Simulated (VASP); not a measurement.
# Sc (an interface model) in VASP: notebook, part 2 of 2

VASP 6.6.1.

### 3 Single point, PBEsol

This run uses another cell than the first one, of 23.70 Å³/atom, 1.003 times its volume.

The input, INCAR:

```
  ALGO = Normal
  EDIFF = 1E-7
  ENCUT = 520
  GGA = PS
  ISIF = 2
  ISMEAR = 1
  KPAR = 2
  LASPH = True
  LCHARG = True
  LREAL = False
  LVHAR = True
  LWAVE = False
  NBANDS = 54
  NELM = 80
  PREC = Accurate
  SIGMA = 0.1
```

The input, KPOINTS:

```
k-points
0
Gamma
  16 16 4
```

The input, POSCAR:

```
Sc                                      
1.0
    3.2731408400      0.0000000000      0.0000000000
   -1.6365704200      2.8346231400      0.0000000000
    0.0000000000      0.0000000000     20.4375987754
  Sc            
     8
Direct
     0.0000000000000000    0.0000000000000000    0.0008906543220008
     0.3333330000000032    0.6666669999999968    0.1250000000000000
     0.0000000000000000    0.0000000000000000    0.2491093456779992
     0.3333330000000032    0.6666669999999968    0.3750000000000000
     0.6666669999999968    0.3333330000000032    0.5008906543220008
     0.3333330000000032    0.6666669999999968    0.6250000000000000
     0.6666669999999968    0.3333330000000032    0.7491093456779992
     0.3333330000000032    0.6666669999999968    0.8750000000000000
```

Potentials or basis: VASP PAW PBE potentials, release 64 (Sc_sv).

Command:

```
$ cat potpaw_PBE.64/Sc_sv/POTCAR > POTCAR
$ mpirun -np 2 vasp_std > vasp.out
```

OUTCAR:

```text
EDIFF = 1E-7
   ENCUT = 520
   GGA = PS
   ISIF = 2
   ISMEAR = 1
   LASPH = True
   LREAL = False
   NELM = 80
   PREC = Accurate

 ion  position               nearest neighbor table
   1  0.000  0.000  0.001-   2 3.16   2 3.16   2 3.16   8 3.19   8 3.19   8 3.19
   2  0.333  0.667  0.125-   1 3.16   3 3.16   1 3.16   3 3.16   1 3.16   3 3.16
   3  0.000  0.000  0.249-   2 3.16   2 3.16   2 3.16   4 3.19   4 3.19   4 3.19
   4  0.333  0.667  0.375-   3 3.19   5 3.19   5 3.19   3 3.19   3 3.19   5 3.19
   5  0.667  0.333  0.501-   6 3.16   6 3.16   6 3.16   4 3.19   4 3.19   4 3.19
   6  0.333  0.667  0.625-   5 3.16   7 3.16   5 3.16   7 3.16   5 3.16   7 3.16
   7  0.667  0.333  0.749-   6 3.16   6 3.16   6 3.16   8 3.19   8 3.19   8 3.19
   8  0.333  0.667  0.875-   1 3.19   7 3.19   7 3.19   1 3.19   1 3.19   7 3.19

  LATTYP: Found a hexagonal cell.
 ALAT       =     3.2731408400
 C/A-ratio  =     6.2440328035

  Lattice vectors:

 A1 = (   3.2731408400,   0.0000000000,   0.0000000000)
 A2 = (  -1.6365704200,   2.8346231400,   0.0000000000)
 A3 = (   0.0000000000,   0.0000000000,  20.4375987754)

Analysis of symmetry for initial positions (statically):
=====================================================================
 Subroutine PRICEL returns:
 Original cell was already a primitive cell.

 Routine SETGRP: Setting up the symmetry group for a
 hexagonal supercell.

 Subroutine GETGRP returns: Found 24 space group operations
 (whereof  6 operations were pure point group operations)
 out of a pool of 24 trial point group operations.

The static configuration has the point symmetry C_3v.
 The point group associated with its full space group is D_6h.

Analysis of symmetry for dynamics (positions and initial velocities):
=====================================================================
 Subroutine PRICEL returns:
 Original cell was already a primitive cell.

 Routine SETGRP: Setting up the symmetry group for a
 hexagonal supercell.

 Subroutine GETGRP returns: Found 24 space group operations
 (whereof  6 operations were pure point group operations)
 out of a pool of 24 trial point group operations.

The dynamic configuration has the point symmetry C_3v.
 The point group associated with its full space group is D_6h.

 Subroutine INISYM returns: Found 24 space group operations
 (whereof  6 operations are pure point group operations),
 and found     1 'primitive' translations

----------------------------------------------------------------------------------------

                                     Primitive cell

  volume of cell :     189.6225

  direct lattice vectors                    reciprocal lattice vectors
     3.273140840  0.000000000  0.000000000     0.305516948  0.176390291  0.000000000
    -1.636570420  2.834623140  0.000000000     0.000000000  0.352780582  0.000000000
     0.000000000  0.000000000 20.437598775     0.000000000  0.000000000  0.048929427

  length of vectors
     3.273140840  3.273140859 20.437598775     0.352780584  0.352780582  0.048929427

  position of ions in fractional coordinates (direct lattice)
     0.000000000  0.000000000  0.000890654
     0.333333000  0.666667000  0.125000000
     0.000000000  0.000000000  0.249109346
[... 49 lines left out ...]
  0.250000  0.000000  0.000000      6.000000
  0.312500  0.000000  0.000000      6.000000
[... 16 lines left out ...]
  0.187500  0.187500  0.000000      6.000000
  0.250000  0.187500  0.000000     12.000000
 [... further k-points ...]
   k-points           NKPTS =     90   k-points in BZ     NKDIM =     90   number of bands    NBANDS=     54
   number of dos      NEDOS =    301   number of ions     NIONS =      8
   total plane-waves  NPLWV =  92160
   dimension x,y,z NGX =    24 NGY =   24 NGZ =  160
   dimension x,y,z NGXF=    48 NGYF=   48 NGZF=  320
   ions per type =               8
   NGX,Y,Z   is equivalent  to a cutoff of  12.19, 12.19, 13.01 a.u.
   NGXF,Y,Z  is equivalent  to a cutoff of  24.38, 24.38, 26.03 a.u.
 SYSTEM =  unknown system
   PREC   = accura    normal or accurate (medium, high low for compatibility)
   ISTART =      0    job   : 0-new  1-cont  2-samecut
   ICHARG =      2    charge: 1-file 2-atom 10-const
   ISPIN  =      1    spin polarized calculation?
   LNONCOLLINEAR =      F non collinear calculations
   LSORBIT =      F    spin-orbit coupling
   LASPH  =      T    aspherical Exc in radial PAW
   ENCUT  =  520.0 eV  38.22 Ry    6.18 a.u.   6.09  6.09 38.00*2*pi/ulx,y,z
   NELM   =     80;   NELMIN=  2; NELMDL= -5     # of ELM steps
   EDIFF  = 0.1E-06   stopping-criterion for ELM
   LREAL  =      F    real-space projection
   EDIFFG = 0.1E-05   stopping-criterion for IOM
   NSW    =      0    number of steps for IOM
   IBRION =     -1    ionic relax: 0-MD 1-quasi-New 2-CG
   NFREE  =      0    steps in history (QN), initial steepest desc. (CG)
   ISIF   =      2    stress and relaxation
   ISYM   =      2    0-nonsym 1-usesym 2-fastsym
   POTIM  = 0.5000    time-step for ionic-motion
   TEBEG  =    0.0;   TEEND  =   0.0 temperature during run
   PSTRESS=    0.0 pullay stress
   NELECT =      88.0000    total number of electrons
   NUPDOWN=      -1.0000    fix difference up-down
   EMIN   =  10.00;   EMAX   =-10.00  energy-range for DOS
   EFERMI =   0.00;   METHOD = LEGACY
   ISMEAR =     1;   SIGMA  =   0.10  broadening in eV -4-tet -1-fermi 0-gaus
   EFERMI_NEDOS =   21; number of points for ismear=-14 and -15
   IALGO  =     38    algorithm
   IMIX   =      4    mixing-type and parameters
     AMIX     =   0.40;   BMIX     =  1.00
     AMIX_MAG =   1.60;   BMIX_MAG =  1.00
  volume/ion in A,a.u.               =      23.70       159.95
  Fermi-wavevector in a.u.,A,eV,Ry     =   1.267474  2.395179 21.857631  1.606491
  Thomas-Fermi vector in A             =   2.400620
   LORBIT       =      0    0 simple, 1 ext, 2 COOP (PROOUT), +10 PAW based schemes
   GGA     = PS    functional components
   LHFCALC =     F    Hartree Fock is set to
   AEXX    =    0.0000 exact exchange contribution
   IVDW    =     0    specifies the selected vdW correction
   LEPSILON=     F    determine dielectric tensor
   LRPA    =     F    only Hartree local field effects (RPA)
 non-spin polarized calculation
 Methfessel and Paxton  Order N= 1 SIGMA  =   0.10
  energy-cutoff  :      520.00
  volume of cell :      189.62
 maximum number of plane-waves:      5162
   NGX = 13   NGY = 13   NGZ = 77

 number of electron      88.0000020 magnetization

 Free energy of the ion-electron system (eV)
  ---------------------------------------------------
  ext. energy  EPLUGINS =         0.00000000
  ---------------------------------------------------
  free energy    TOTEN  =       -52.75140311 eV

  energy without entropy =      -52.75013348  energy(sigma->0) =      -52.75097990

 E-fermi :   3.8212     XC(G=0): -10.1495

 val. band max:        3.8178370855   @ k =   0.3125   0.0625   0.2500
 cond. band min:       3.8236090697   @ k =   0.4375   0.0625   0.0000
 fundamental gap:      0.0057719842
 Fermi energy:         3.8212076072

 k-point     1 :       0.0000    0.0000    0.0000
  band No.  band energies     occupation
      1     -45.3038      2.00000
      2     -45.3012      2.00000
      3     -45.2659      2.00000
      4     -45.2511      2.00000
      5     -45.2487      2.00000
      6     -45.2348      2.00000
[... 1357 lines left out ...]
     53       4.9115     -0.00000
     54       4.9851     -0.00000

 [... further k-points ...]

------------------------ aborting loop because EDIFF is reached ----------------------------------------

  FORCE on cell =-STRESS in cart. coord.  units (eV):
  Direction    XX          YY          ZZ          XY          YZ          ZX
  --------------------------------------------------------------------------------------
  -------------------------------------------------------------------------------------
  Total       -0.4737117     -0.4737117      0.0584174      0.0000000      0.0000000     -0.0000000
  in kB       -4.0025316     -4.0025317      0.4935862      0.0000000      0.0000000     -0.0000000
  external PRESSURE =      -2.5038257 kB  Pullay stress =       0.0000000 kB

 VOLUME and BASIS-vectors are now :
 -----------------------------------------------------------------------------
  energy-cutoff  :      520.00
  volume of cell :      189.62
      direct lattice vectors                 reciprocal lattice vectors
     3.273140840  0.000000000  0.000000000     0.305516948  0.176390291  0.000000000
    -1.636570420  2.834623140  0.000000000     0.000000000  0.352780582  0.000000000
     0.000000000  0.000000000 20.437598775     0.000000000  0.000000000  0.048929427

 POSITION                                       TOTAL-FORCE (eV/Angst)
 -----------------------------------------------------------------------------------
      0.00000      0.00000      0.01820         0.000000     -0.000000      0.003804
     -0.00000      1.88975      2.55470        -0.000000      0.000000     -0.000000
      0.00000      0.00000      5.09120         0.000000      0.000000     -0.003804
     -0.00000      1.88975      7.66410         0.000000     -0.000000     -0.000000
      1.63657      0.94487     10.23700        -0.000000     -0.000000      0.003804
     -0.00000      1.88975     12.77350         0.000000     -0.000000     -0.000000
      1.63657      0.94487     15.31000        -0.000000     -0.000000     -0.003804
     -0.00000      1.88975     17.88290        -0.000000     -0.000000     -0.000000
 -----------------------------------------------------------------------------------
    total drift:                                0.003630     -0.002096     -0.000000

  FREE ENERGIE OF THE ION-ELECTRON SYSTEM (eV)
  ---------------------------------------------------
  free  energy   TOTEN  =       -52.7514031057 eV

  energy  without entropy=      -52.7501334805  energy(sigma->0) =      -52.75097990
```

Run time: 4.5 min. Hardware: 2 MPI ranks of Intel Xeon 6975P-C (Granite Rapids), shared host; peak memory 0.71 GiB.

Results:

| Property | Result |
| --- | --- |
| Free energy | -52.7514 eV |
| Pressure | -0.3 GPa |
| Largest force | 0.004 eV/Å |
| Band gap on the k mesh | none (metal or under the smearing width) |

Forces in eV/Å, atoms in the order of the input:
```
Sc   0.000  0.000  0.004
Sc   0.000  0.000  0.000
Sc   0.000  0.000 -0.004
Sc   0.000  0.000  0.000
Sc   0.000  0.000  0.004
Sc   0.000  0.000  0.000
Sc   0.000  0.000 -0.004
Sc   0.000  0.000  0.000
```

Caveat: the PAW data sets were made with another functional, which shifts forces and pressure a little.
